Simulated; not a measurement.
Level of theory: DFT PBE, scalar-relativistic, plane waves, PAW. Cutoff 420 eV, Γ-centred 8×8×6 mesh (9-atom cell), Gaussian smearing of 0.01 eV, no spin polarisation.

Formation energies are uncorrected and count from the elements' standard states at the same level.

Question: Propose a candidate for a monoclinic narrow-gap semiconductor that holds Ti and 2 more elements, with a gap near 0.2 eV, a formation energy near −2.09 eV/atom and a density near 2.76 g/cm³, in a cell of 9 atoms.

Answer: Ti2RuO6, space group C2 (No. 5). Ti has 4 O at 1.81–1.84 Å; Ru is surrounded by 4 O at 1.85–1.86 Å; O on its first site is surrounded by 1 Ti at 1.82 Å and 1 Ru at 1.86 Å; O on its second site is surrounded by 1 Ti at 1.84 Å and 1 Ru at 1.85 Å; 1 more site not described.

```cif
data_structure
_symmetry_space_group_name_H-M 'C2'
_symmetry_Int_Tables_number 5
_cell_length_a 9.6976
_cell_length_b 5.7571
_cell_length_c 6.3092
_cell_angle_alpha 90.000
_cell_angle_beta 91.654
_cell_angle_gamma 90.000
_cell_volume 352.10
loop_
_atom_site_label
_atom_site_type_symbol
_atom_site_symmetry_multiplicity
_atom_site_Wyckoff_symbol
_atom_site_fract_x
_atom_site_fract_y
_atom_site_fract_z
_atom_site_occupancy
Ti1 Ti 4 c 0.73654 0.25771 0.66395 1
Ru1 Ru 2 a 0.50000 0.99353 0.00000 1
O1 O 4 c 0.62865 0.79860 0.13258 1
O2 O 4 c 0.57466 0.17323 0.78964 1
O3 O 4 c 0.78796 0.02370 0.48515 1
```

The volume per atom is 19.56 Å³ and the density is 2.76 g/cm³. The formation energy is −2.094 eV/atom and the gap on the 8×8×6 mesh of the 9-atom cell is 0.21 eV.

The cell was found from a structure generator's guess, not taken from experiment. The answer needn't be unique; the calculation gave this one.

Kohn–Sham gaps at this level usually fall short of measured ones. Small gaps are read on the mesh alone, and bands can cross between its points. A later test with randomly moved atoms came back to the same energy, though modes that don't fit the test's cell weren't probed.

Wall-clock times with 9 atoms in the input, where recorded: PBE single point, 24 s; PBE cell relaxation (2 runs), 5 to 9.7 min each. They ran on 4 threads of Arm Neoverse V2. Launch command: `dft run input.yaml --threads 4 --pin off --max-ram 8192MiB --backend cpu --events-out ev --progress --plain --runs-dir out`. Each time covers all that its run computed. The hosts were shared, and the program was a development build.
